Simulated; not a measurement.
A trial structure of HfMoO4 was built thus: species swapped into a database cell of Mg4SiGe (P4/mmm, No. 123), with O on the Mg sites, Mo on the Si sites and Hf on the Ge sites. The dimensions are guesses.

```
CELL_PARAMETERS angstrom
4.03149 0.00000 0.00000
0.00000 4.03149 0.00000
0.00000 0.00000 5.68494
ATOMIC_POSITIONS crystal
Hf 0.00000 0.00000 0.00000
Mo 0.50000 0.50000 0.50000
O 0.50000 0.00000 0.74904
O 0.00000 0.50000 0.25096
O 0.50000 0.00000 0.25096
O 0.00000 0.50000 0.74904
```

These are results of DFT PBE, scalar-relativistic, plane waves, PAW, not measurements. Cutoff 420 eV, Gaussian smearing, Γ-centred meshes. Cell and atoms relax first on a coarse mesh, the cell is then made exact in the group found at 0.06 to 0.08 Å, and last on a converged mesh; the steps can't lower the symmetry of their start. Collinear spin, starting moments Mo 1.0 μB.

A guess keeps its type if space group and coordination stay and the shape of the cell changes little (axis ratios within about 15 %, angles within 6°); the volume may change.

Task: Does it keep its structure type, or change into something else?

Result: It keeps its type. The symmetry stays P4/mmm (No. 123). The volume per atom shrinks by 31.1 %, from 15.4 to 10.6 Å³. The shortest distance goes from 2.46 Å (Mo–O) to 2.17 Å (Mo–O). The ratio c/a of the conventional cell changes by a factor of 1.00. Counting neighbours within 15 % of an atom's shortest distance, the start has Hf 8, Mo 8, O 5 and the end Hf 8, Mo 8, O 5.

The last run used collinear spin, a 10×10×8 mesh (in the run's order of axes) for its 6-atom cell and Gaussian smearing of 0.02 eV. These runs have no spin–orbit coupling, which can matter for Hf. The magnetic state reached may not be the lowest. A structure relaxed within its symmetry needn't be a true minimum. Another cell of the same search, in Cmmm, lies 56 meV/atom lower, so this cell isn't the stable form at this level.

Run times: 3 of the runs behind this (PBE cell relaxation; inputs of 6 atoms) took 45 s to 5.2 min of wall time each, on one thread of Intel Xeon at 2.5 GHz (Skylake/Cascade Lake). Launch command: `dft run input.yaml --threads 1 --pin off --max-ram 2560MiB --backend cpu --events-out ev --progress --plain --runs-dir out`. The hosts were shared, and the program was a development build.
